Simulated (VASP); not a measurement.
# CdTe (Fm-3m) in VASP: a series of runs, part 2 of 2

VASP 6.6.1. Earlier steps stand in the parts before.

## Step 3: Relaxation of cell and atoms, PBE

This run uses another cell than the first one, of 28.80 Å³/atom, 0.875 times its volume.

Input file INCAR:

```
SYSTEM = CdTe
ALGO = Normal ; EDIFF = 1E-7
EDIFFG = -0.005 ; ENCUT = 600
GGA = PE ; IBRION = 2
ISIF = 3 ; ISMEAR = 0
LASPH = .True. ; LCHARG = .False.
LREAL = .False. ; LWAVE = .False.
NELM = 80 ; NSW = 90
PREC = Accurate ; SIGMA = 0.03
```

Input file KPOINTS:

```
k-points
0
Gamma
  10 10 10
  0 0 0
```

Input file POSCAR:

```
CdTe                                    
1.0
    0.0000000000      3.0652039420      3.0652039420
    3.0652039420      0.0000000000      3.0652039420
    3.0652039420      3.0652039420      0.0000000000
  Te              Cd            
     1     1
Direct
     0.5000000000000000    0.5000000000000000    0.5000000000000000
     0.0000000000000000    0.0000000000000000    0.0000000000000000
```

Potentials or basis: VASP PAW PBE potentials, release 64 (Te, Cd).

The run is started by

```
cat potpaw_PBE.64/Te/POTCAR potpaw_PBE.64/Cd/POTCAR > POTCAR
mpirun -np 1 vasp_std > vasp.out
```

Wall time 31 s (1 thread of Intel Xeon 6975P-C (Granite Rapids), shared host); peak memory 0.22 GiB.

It converged, with:

```yaml
Free_energy: -4.4525 eV
Pressure_after_relaxing: 0.0 GPa
Band_gap_on_the_k_mesh: none (metal or under the smearing width)
```

Final structure:
```
Te Cd
1.0
     0.00000    3.06520    3.06520
     3.06520    0.00000    3.06520
     3.06520    3.06520    0.00000
Te Cd
1 1
Direct
  0.50000 0.50000 0.50000
  0.00000 0.00000 0.00000
```

Levels at points of the mesh, in eV from the Fermi level:
| k point | band 7 | band 8 | band 9 | band 10 | band 11 | band 12 |
| --- | --- | --- | --- | --- | --- | --- |
| (0.00, 0.00, 0.00) | -0.45 | -0.45 | -0.45 | 0.26 | 7.09 | 7.09 |
| (0.50, 0.00, 0.00) | -5.09 | -0.04 | -0.04 | 2.73 | 3.99 | 3.99 |
| (0.50, 0.50, 0.00) | -4.02 | -2.02 | -2.02 | -1.28 | 4.28 | 9.08 |

Caveat: the relaxation stopped at its first step, so nothing moved.

## Step 4: Relaxation of cell and atoms, LDA

Input file INCAR:

```
  PREC = Accurate
  ENCUT = 600
  EDIFF = 1E-6
  ISMEAR = 0
  SIGMA = 0.03
  LREAL = False
  LASPH = True
  NELM = 80
  ALGO = Normal
  ISIF = 3
  LWAVE = False
  LCHARG = False
  GGA = CA
  IBRION = 2
  NSW = 90
  EDIFFG = -0.01
```

Input file KPOINTS:

```
Automatic mesh
0
Gamma
  10 10 10
```

Input file POSCAR:

```
CdTe
1.0
    0.0000000000      3.2050000000      3.2050000000
    3.2050000000      0.0000000000      3.2050000000
    3.2050000000      3.2050000000      0.0000000000
Te Cd
1 1
Direct
    0.5000000000      0.5000000000      0.5000000000
    0.0000000000      0.0000000000      0.0000000000
```

Potentials or basis: VASP PAW LDA potentials, release 64 (Te, Cd).

The run is started by

```
cat potpaw_LDA.64/Te/POTCAR potpaw_LDA.64/Cd/POTCAR > POTCAR
mpirun -np 1 vasp_std > vasp.out
```

OUTCAR:

```text
PREC = Accurate
   ENCUT = 600
   EDIFF = 1E-6
   ISMEAR = 0
   LREAL = False
   LASPH = True
   NELM = 80
   ISIF = 3
   GGA = CA
   IBRION = 2
   NSW = 90
   EDIFFG = -0.01

 ion  position               nearest neighbor table
   1  0.500  0.500  0.500-   2 3.21   2 3.21   2 3.21   2 3.21   2 3.21   2 3.21
   2  0.000  0.000  0.000-   1 3.21   1 3.21   1 3.21   1 3.21   1 3.21   1 3.21

  LATTYP: Found a face centered cubic cell.
 ALAT       =     6.4100000000

  Lattice vectors:

 A1 = (   0.0000000000,   3.2050000000,   3.2050000000)
 A2 = (   3.2050000000,   0.0000000000,   3.2050000000)
 A3 = (   3.2050000000,   3.2050000000,   0.0000000000)

Analysis of symmetry for initial positions (statically):
=====================================================================
 Subroutine PRICEL returns:
 Original cell was already a primitive cell.

 Routine SETGRP: Setting up the symmetry group for a
[... 190 lines left out ...]
     10       2.0457      2.00000
     11       9.4295      0.00000
     12       9.4295      0.00000
     13       9.4295      0.00000
[... 439 lines left out ...]
--------------------------------------- Ionic step        3  -------------------------------------------

 number of electron      18.0000001 magnetization

 Free energy of the ion-electron system (eV)
  ---------------------------------------------------
  ext. energy  EPLUGINS =         0.00000000
  ---------------------------------------------------
  free energy    TOTEN  =        -5.83019609 eV

  energy without entropy =       -5.82968247  energy(sigma->0) =       -5.82993928

 E-fermi :   4.6497     XC(G=0): -10.3666

 val. band max:        4.6387115536   @ k =  -0.2000   0.1000   0.0000
 cond. band min:       4.6960383206   @ k =   0.4000   0.3000   0.0000
 fundamental gap:      0.0573267670
 Fermi energy:         4.6497282824

 k-point     1 :       0.0000    0.0000    0.0000
  band No.  band energies     occupation
      1      -7.5343      2.00000
      2      -3.8697      2.00000
      3      -3.8697      2.00000
      4      -3.8218      2.00000
      5      -3.8218      2.00000
      6      -3.8218      2.00000
      7       4.0822      2.00000
      8       4.0822      2.00000
      9       4.0822      2.00000
     10       5.1746      0.00000
     11      11.7635      0.00000
     12      11.7635      0.00000
     13      11.7635      0.00000
[... 397 lines left out ...]
  FREE ENERGIE OF THE ION-ELECTRON SYSTEM (eV)
  ---------------------------------------------------
  free  energy   TOTEN  =        -5.8301960883 eV

  energy  without entropy=       -5.8296824715  energy(sigma->0) =       -5.82993928

 reached required accuracy - stopping structural energy minimisation
```

CONTCAR:

```text
CdTe
   1.00000000000000
     0.0000000000000000    2.9719006992705554    2.9719006992705554
     2.9719006992705554    0.0000000000000000    2.9719006992705554
     2.9719006992705554    2.9719006992705554    0.0000000000000000
  Te              Cd
     1     1
Direct
     0.5000000000000000    0.5000000000000000    0.5000000000000000
     0.0000000000000000    0.0000000000000000    0.0000000000000000

  0.00000000E+00  0.00000000E+00  0.00000000E+00
  0.00000000E+00  0.00000000E+00  0.00000000E+00
```

It took 35 s on 1 thread of Intel Xeon 6975P-C (Granite Rapids), shared host; peak memory 0.22 GiB.

Results:

```yaml
Free_energy: -5.8302 eV
Relaxed_volume: 26.25 Å³/atom
Relaxed_cell: a = 4.203 Å, b = 4.203 Å, c = 4.203 Å, α = 60.00°, β = 60.00°, γ = 60.00°
Space_group_after_relaxing_to_0.05_Å: Fm-3m (No. 225)
Energy_gained_by_relaxing: 209.7 meV/atom
Ionic_steps: 3
Pressure_after_relaxing: 0.0 GPa
Band_gap_on_the_k_mesh: none (metal or under the smearing width)
```

The path:
| step | energy change (eV) | largest force (eV/Å) | pressure (GPa) | volume (Å³) |
| --- | --- | --- | --- | --- |
| 1 | 0.0000 | 0.0000 | -8.03 | 65.84 |
| 2 | -0.4141 | 0.0000 | 1.49 | 51.34 |
| 3 | -0.4194 | 0.0000 | 0.02 | 52.50 |

Final structure:
```cif
data_structure
_symmetry_space_group_name_H-M 'P 1'
_symmetry_Int_Tables_number 1
_cell_length_a 4.2029
_cell_length_b 4.2029
_cell_length_c 4.2029
_cell_angle_alpha 60.000
_cell_angle_beta 60.000
_cell_angle_gamma 60.000
_cell_volume 52.50
loop_
_atom_site_label
_atom_site_type_symbol
_atom_site_fract_x
_atom_site_fract_y
_atom_site_fract_z
_atom_site_occupancy
Te1 Te 0.50000 0.50000 0.50000 1
Cd1 Cd 0.00000 0.00000 0.00000 1
```

Caveat: the volume moved by over 15 % at a fixed basis, so the end points are rough. Spin-orbit coupling is left out, which matters for the levels of Te.

## Step 5: Relaxation of cell and atoms, LDA

This run uses another cell than the first one, of 26.25 Å³/atom, 0.797 times its volume.

Changes to INCAR since step 4:

```diff
@@ -2,3 +2,3 @@
   ENCUT = 600
-  EDIFF = 1E-6
+  EDIFF = 1E-7
   ISMEAR = 0
@@ -15,2 +15,2 @@
   NSW = 90
-  EDIFFG = -0.01
+  EDIFFG = -0.005
```

KPOINTS is that of step 4.

Input file POSCAR:

```
CdTe                                    
1.0
    0.0000000000      2.9719006993      2.9719006993
    2.9719006993      0.0000000000      2.9719006993
    2.9719006993      2.9719006993      0.0000000000
  Te              Cd            
     1     1
Direct
     0.5000000000000000    0.5000000000000000    0.5000000000000000
     0.0000000000000000    0.0000000000000000    0.0000000000000000
```

Potentials or basis: VASP PAW LDA potentials, release 64 (Te, Cd).

The run is started by

```
cat potpaw_LDA.64/Te/POTCAR potpaw_LDA.64/Cd/POTCAR > POTCAR
mpirun -np 1 vasp_std > vasp.out
```

OUTCAR:

```text
PREC = Accurate
   ENCUT = 600
   EDIFF = 1E-7
   ISMEAR = 0
   LREAL = False
   LASPH = True
   NELM = 80
   ISIF = 3
   GGA = CA
   IBRION = 2
   NSW = 90
   EDIFFG = -0.005

 ion  position               nearest neighbor table
   1  0.500  0.500  0.500-   2 2.97   2 2.97   2 2.97   2 2.97   2 2.97   2 2.97
   2  0.000  0.000  0.000-   1 2.97   1 2.97   1 2.97   1 2.97   1 2.97   1 2.97

  LATTYP: Found a face centered cubic cell.
 ALAT       =     5.9438013986

[... 577 lines left out ...]

  FORCE on cell =-STRESS in cart. coord.  units (eV):
  Direction    XX          YY          ZZ          XY          YZ          ZX
  --------------------------------------------------------------------------------------
  -------------------------------------------------------------------------------------
  Total       -0.0057651     -0.0057651     -0.0057651      0.0000000      0.0000000     -0.0000000
  in kB       -0.1759479     -0.1759479     -0.1759479      0.0000000      0.0000000     -0.0000000
  external PRESSURE =      -0.1759479 kB  Pullay stress =       0.0000000 kB

 VOLUME and BASIS-vectors are now :
 -----------------------------------------------------------------------------
  energy-cutoff  :      600.00
  volume of cell :       52.50
      direct lattice vectors                 reciprocal lattice vectors
     0.000000000  2.971900699  2.971900699    -0.168242499  0.168242499  0.168242499
     2.971900699  0.000000000  2.971900699     0.168242499 -0.168242499  0.168242499
     2.971900699  2.971900699  0.000000000     0.168242499  0.168242499 -0.168242499

 POSITION                                       TOTAL-FORCE (eV/Angst)
 -----------------------------------------------------------------------------------
      2.97190      2.97190      2.97190        -0.000000      0.000000     -0.000000
      0.00000      0.00000      0.00000         0.000000      0.000000      0.000000
 -----------------------------------------------------------------------------------
    total drift:                               -0.000000      0.000000      0.000000

  FREE ENERGIE OF THE ION-ELECTRON SYSTEM (eV)
  ---------------------------------------------------
  free  energy   TOTEN  =        -5.8272785312 eV

  energy  without entropy=       -5.8267644737  energy(sigma->0) =       -5.82702150

 reached required accuracy - stopping structural energy minimisation
```

CONTCAR:

```text
CdTe
   1.00000000000000
     0.0000000000000000    2.9719006992999999    2.9719006992999999
     2.9719006992999999    0.0000000000000000    2.9719006992999999
     2.9719006992999999    2.9719006992999999    0.0000000000000000
  Te              Cd
     1     1
Direct
     0.5000000000000000    0.5000000000000000    0.5000000000000000
     0.0000000000000000    0.0000000000000000    0.0000000000000000

  0.00000000E+00  0.00000000E+00  0.00000000E+00
  0.00000000E+00  0.00000000E+00  0.00000000E+00
```

It took 14 s on 1 thread of Intel Xeon 6975P-C (Granite Rapids), shared host; peak memory 0.19 GiB.

Results:

| Quantity | Value |
| --- | --- |
| Free energy | -5.8273 eV |
| Pressure after relaxing | 0.0 GPa |
| Band gap on the k mesh | none (metal or under the smearing width) |

Final structure:
```
Te Cd
1.0
     0.00000    2.97190    2.97190
     2.97190    0.00000    2.97190
     2.97190    2.97190    0.00000
Te Cd
1 1
Direct
  0.50000 0.50000 0.50000
  0.00000 0.00000 0.00000
```

Caveat: the relaxation stopped at its first step, so nothing moved. The run has no spin-orbit coupling, so splittings on Te are missing.
